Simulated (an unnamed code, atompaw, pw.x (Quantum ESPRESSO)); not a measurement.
**What a changed setting does to a pw.x run (sc Au)**

Potential: PAW, atompaw 4.2.0.5, PBEsol; core [Kr] 4d10 4f14, reference 5s2 5p6 5d10 6s1 6p0; waves: 5s (bound): rc 1.50 bohr; 6s (bound): rc 1.90 bohr; 5p (bound): rc 1.75 bohr; 6p (bound, empty): rc 1.90 bohr; 5d (bound): rc 1.25 bohr; 5d channel at 2.4 Ry: rc 1.90 bohr; local part: ultrasoft scheme with l = 3 at -0.5 Ry, radius 1.30 bohr; core correction: smooth core density matched at 1.10 bohr; augmentation: sinc compensation charge, radius 1.60 bohr; PAW radius 1.90 bohr; waves and projectors: custom rrkj gramschmidtortho.

The reference run (k-mesh 12³, cutoffs 145/900 Ry, Fermi–Dirac 0.01 Ry, mixing_beta 0.4, conv_thr 1e-9, no spin) gives 0.11 GPa at 19.489 Å³/atom, where all-electron LAPW gives 0.34 GPa. This run, with its own iteration cap, changes smearing to mv.

```
&control
  calculation='scf', prefix='x', pseudo_dir='./', outdir='./tmp', tstress=.true., disk_io='none'
/
&system
  ibrav=0, nat=1, ntyp=1, ecutwfc=145, ecutrho=900, nbnd=18,
  occupations='smearing', smearing='mv', degauss=0.01
/
&electrons
  conv_thr=1e-09, mixing_beta=0.4, electron_maxstep=60
/
ATOMIC_SPECIES
Au 1.0 Au.UPF
CELL_PARAMETERS angstrom
  2.69110010 0.00000000 0.00000000
  0.00000000 2.69110010 0.00000000
  0.00000000 0.00000000 2.69110010
ATOMIC_POSITIONS crystal
Au 0.0000 0.0000 0.0000
K_POINTS automatic
12 12 12 0 0 0
```

```bash
pw.x < Au.scf.in > Au.scf.out
```

**Question.** How does the run end?

**Answer.** It converges in 10 iterations; the free energy moves by +11.5 meV/atom and the pressure by +0.12 GPa. This scheme is built to cancel the term in the square of the width that Fermi–Dirac smearing leaves in the F of a metal.

```
Message from routine setup:
     using ibrav=0 with symmetry is DISCOURAGED, use correct ibrav instead
     lattice parameter (alat)  =       5.0854  a.u.
     unit-cell volume          =     131.5183 (a.u.)^3
     number of electrons       =        19.00
     number of Kohn-Sham states=           18
     kinetic-energy cutoff     =     145.0000  Ry
     charge density cutoff     =     900.0000  Ry
     scf convergence threshold =      1.0E-09
     Exchange-correlation= SLA PW PSX PSC
     number of k points=    84  Marzari-Vanderbilt smearing, width (Ry)=  0.0100
     iteration #  1     ecut=   145.00 Ry     beta= 0.40
     total energy              =    -952.18522203 Ry
     estimated scf accuracy    <       0.08047226 Ry
     iteration #  2     ecut=   145.00 Ry     beta= 0.40
     total energy              =    -952.20394828 Ry
     estimated scf accuracy    <       0.00201368 Ry
     iteration #  3     ecut=   145.00 Ry     beta= 0.40
     total energy              =    -952.20445663 Ry
     estimated scf accuracy    <       0.00098212 Ry
     iteration #  4     ecut=   145.00 Ry     beta= 0.40
     total energy              =    -952.20442377 Ry
     estimated scf accuracy    <       0.00089050 Ry
     iteration #  5     ecut=   145.00 Ry     beta= 0.40
     total energy              =    -952.20454636 Ry
     estimated scf accuracy    <       0.00001473 Ry
     iteration #  6     ecut=   145.00 Ry     beta= 0.40
     total energy              =    -952.20456330 Ry
     estimated scf accuracy    <       0.00000102 Ry
     iteration #  7     ecut=   145.00 Ry     beta= 0.40
     total energy              =    -952.20456300 Ry
     estimated scf accuracy    <       0.00000134 Ry
     iteration #  8     ecut=   145.00 Ry     beta= 0.40
     total energy              =    -952.20456290 Ry
     estimated scf accuracy    <       0.00000025 Ry
     iteration #  9     ecut=   145.00 Ry     beta= 0.40
     total energy              =    -952.20456297 Ry
     estimated scf accuracy    <          4.7E-09 Ry
     iteration # 10     ecut=   145.00 Ry     beta= 0.40
     the Fermi energy is    16.4761 ev
!    total energy              =    -952.20456297 Ry
     estimated scf accuracy    <          8.6E-10 Ry
     smearing contrib. (-TS)   =      -0.00006247 Ry
     convergence has been achieved in  10 iterations
          total   stress  (Ry/bohr**3)                   (kbar)     P=        2.25
     Message from routine punch:
     Nothing written, as per user request (disk_io='none')
```

The run took about 46 s on one core of a shared host (Intel(R) Xeon(R) 6975P-C, 192 threads, 378 GiB, load 45).

Quantum ESPRESSO was version 7.5.
